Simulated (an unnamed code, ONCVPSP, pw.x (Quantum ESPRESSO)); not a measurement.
# From atom to crystal: ONCV potential for tungsten

```json
{
  "Element": "W",
  "Generator": "ONCVPSP 4.0.1.1 (patched build)",
  "Type": "optimised norm-conserving Vanderbilt (ONCV)",
  "Functional": "PBE",
  "Relativity": "scalar-relativistic",
  "Frozen core": "[Kr] 4d10 4f14",
  "Valence charge": "14",
  "Reference configuration": "5s2 5p6 5d4 6s2",
  "Partial waves": "5s+6s: rc 1.95 bohr, ncon 4, nbas 8, qcut 8 1/bohr, 2 projectors; 5p: rc 1.70 bohr, ncon 3, nbas 7, qcut 9.2 1/bohr, 1 projector; 5d: rc 2.25 bohr, ncon 4, nbas 9, qcut 8.3 1/bohr, 1 projector",
  "Local potential": "polynomial inside 1.55 bohr (lpopt 5, dvloc0 2 Ha)",
  "Core correction": "none"
}
```

Atomic tests: cutoffs needed: 26 Ha and 31 Ha (the cutoffs (Ha) at which the residual kinetic energy of the hardest occupied pseudo-wave falls to 1 and 0.1 mHa per electron); ghost test: ghosts flagged at negative energy: p at -8.4 eV; no localised positive-energy state flagged; a true bound ghost makes a file unfit for plane-wave use; configuration tests: 1 of 4 tests not solved or not reliable.

Crystal test: fcc W in pw.x 7.5, no spin, 14³ k-points, Fermi–Dirac smearing 0.01 Ry, cutoffs 75/300 Ry. The reference is all-electron LAPW (unnamed code) with the same functional, mesh and smearing; V0 and B0 come from Birch–Murnaghan fits to the pressures at five volumes. Errors are pseudo minus all-electron; Δ is the rms difference of the E(V) curves that follow from these fits, minima aligned, over ±6 % about the mean V0. Mesh and smearing are coarse, so the numbers serve the comparison and aren't converged zero-temperature values; the lattice is a test structure that the element need not adopt.

All-electron: a0 = 4.039 Å (V0 = 16.47 Å³/atom), B0 = 280.9 GPa.

Question: How far does the potential miss the all-electron equation of state?

Answer: mean pressure error (GPa): -38.26. The pressure does not cross zero within the volumes sampled, so no fit is given. This is a poor potential for the solid. Note: ghosts flagged at negative energy: p at -8.4 eV; no localised positive-energy state flagged. A true bound ghost makes a file unfit for plane-wave use. Atomic configuration tests: 1 of 4 tests not solved or not reliable.

```tsv
V (Å³/atom)	P all-electron (GPa)	P pseudo (GPa)
15.654	15.90	-26.27
16.066	7.42	-32.70
16.478	-0.06	-38.22
16.890	-6.66	-42.96
17.302	-12.47	-46.99
```

Question: At the middle volume, how do free energy and pressure move when the wave cutoff is lowered (ecutrho kept at four times it)?

Answer:

| cutoff (Ry) | shift of F (meV/atom) | shift of P (GPa) |
| --- | --- | --- |
| 34 | +6507.0 | -69.60 |
| 45 | +2735.8 | -92.31 |
| 60 | +271.1 | -19.70 |

The run at the middle volume (104 k-points, 10 iterations) took about 43 s on one core of a shared host (Neoverse-N1, 64 threads, 498 GiB, load 44).
